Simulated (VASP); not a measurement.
Runs of VASP 6.6.1 on TeWS. The cell holds a slab with vacuum, 3 atoms: a = 3.330 Å, b = 3.330 Å, c = 32.000 Å, α = 90.00°, β = 90.00°, γ = 120.00°. The cell was built by a generator and needn't be a form met in nature.

| cell | k mesh | smearing | gap on the mesh (eV) | largest force (eV/Å) |
| --- | --- | --- | --- | --- |
| P3m1, 102.44 Å³/atom | 6 × 6 × 1 | gaussian 0.1 eV | (a) | 0.02 |
| P3m1, 102.41 Å³/atom | 9 × 9 × 1 | gaussian 0.02 eV | 1.43 | 0.01 |
| P3m1, 102.44 Å³/atom | 9 × 9 × 1 | gaussian 0.02 eV | (b) | 0.01 |
| P3m1, 123.49 Å³/atom | 6 × 6 × 1 | gaussian 0.1 eV | 0.77 | 1.84 |

Alike in all rows: task single point; level PBE+D3(BJ); potentials or basis VASP PAW PBE potentials, release 64 (W_sv, S, Te); no spin polarisation; cutoff (eV) 520.

Q: Fill in the values left out.

A: (a) 1.38; (b) 1.42.

Caveats: spin-orbit coupling is left out, which moves the levels of the heavy elements.

A k mesh can miss the band edges, and the runs leave out spin-orbit coupling on Te, W.

Time and hardware: 4 timed runs behind this (PBE+D3(BJ) single point; inputs of 3 atoms) took 67 s to 2.2 min of wall time each, on one MPI rank of Intel Xeon Platinum 8488C (Sapphire Rapids). Launch command: `mpirun -np 1 vasp_std > vasp.out`. The hosts were shared with other jobs, which can slow a run.
